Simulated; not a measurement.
Theory: DFT PBE, scalar-relativistic, plane waves, PAW. Settings: cutoff 420 eV, Γ-centred meshes spaced at most about 0.3 Å⁻¹, and about 0.25 Å⁻¹ or finer for metals (2π included), Gaussian smearing. No spin polarisation.

Temperature and zero-point effects are left out.

Problem. Which of these relaxed structures of LiHf₂O₂ is the lowest in energy?
A.

```cif
data_structure
_symmetry_space_group_name_H-M 'I4/mmm'
_symmetry_Int_Tables_number 139
_cell_length_a 3.8338
_cell_length_b 3.8338
_cell_length_c 10.1316
_cell_angle_alpha 90.000
_cell_angle_beta 90.000
_cell_angle_gamma 90.000
_cell_volume 148.91
loop_
_atom_site_label
_atom_site_type_symbol
_atom_site_symmetry_multiplicity
_atom_site_Wyckoff_symbol
_atom_site_fract_x
_atom_site_fract_y
_atom_site_fract_z
_atom_site_occupancy
Li1 Li 2 a 0.00000 0.00000 0.00000 1
Hf1 Hf 4 e 0.00000 0.00000 0.35115 1
O1 O 4 d 0.00000 0.50000 0.25000 1
```

B.

```cif
data_structure
_symmetry_space_group_name_H-M 'P4/mbm'
_symmetry_Int_Tables_number 127
_cell_length_a 6.2555
_cell_length_b 6.2555
_cell_length_c 4.0012
_cell_angle_alpha 90.000
_cell_angle_beta 90.000
_cell_angle_gamma 90.000
_cell_volume 156.57
loop_
_atom_site_label
_atom_site_type_symbol
_atom_site_symmetry_multiplicity
_atom_site_Wyckoff_symbol
_atom_site_fract_x
_atom_site_fract_y
_atom_site_fract_z
_atom_site_occupancy
Li1 Li 2 a 0.00000 0.00000 0.00000 1
Hf1 Hf 4 h 0.32109 0.82109 0.50000 1
O1 O 4 g 0.29020 0.79020 0.00000 1
```

C.

```cif
data_structure
_symmetry_space_group_name_H-M 'P4/mmm'
_symmetry_Int_Tables_number 123
_cell_length_a 3.4032
_cell_length_b 3.4032
_cell_length_c 8.7896
_cell_angle_alpha 90.000
_cell_angle_beta 90.000
_cell_angle_gamma 90.000
_cell_volume 101.80
loop_
_atom_site_label
_atom_site_type_symbol
_atom_site_symmetry_multiplicity
_atom_site_Wyckoff_symbol
_atom_site_fract_x
_atom_site_fract_y
_atom_site_fract_z
_atom_site_occupancy
Li1 Li 1 c 0.50000 0.50000 0.00000 1
Hf1 Hf 2 h 0.50000 0.50000 0.64910 1
O1 O 2 e 0.00000 0.50000 0.50000 1
```

Solution. A. The next of these, B, lies 44 meV/atom higher. Forms: A I4/mmm; B P4/mbm; C P4/mmm. Counting O atoms around Hf and Li (those within 1.25 times the shortest such distance or 1.15 times the sum of covalent radii; a plus sign parts nearer from farther groups; the shortest distance is added where it is long for a bond): A has Li 8 from 3.2 Å, Hf 4; B has Li 4, Hf 2; C has Li 8+16 from 4.7 Å, Hf 4. All come from invented guesses.

These runs have no spin–orbit coupling, which can matter for Hf. In I4/mmm, P4/mmm an odd number of electrons in the primitive cell allows no gap without spin; a larger cell or a magnetic state could open one. A magnetic state wasn't ruled out in cells without spin, among them I4/mmm, P4/mmm. Cells relaxed within their symmetry can be saddle points. Some candidate types were left out of the draw beforehand, so a known form may be missing.
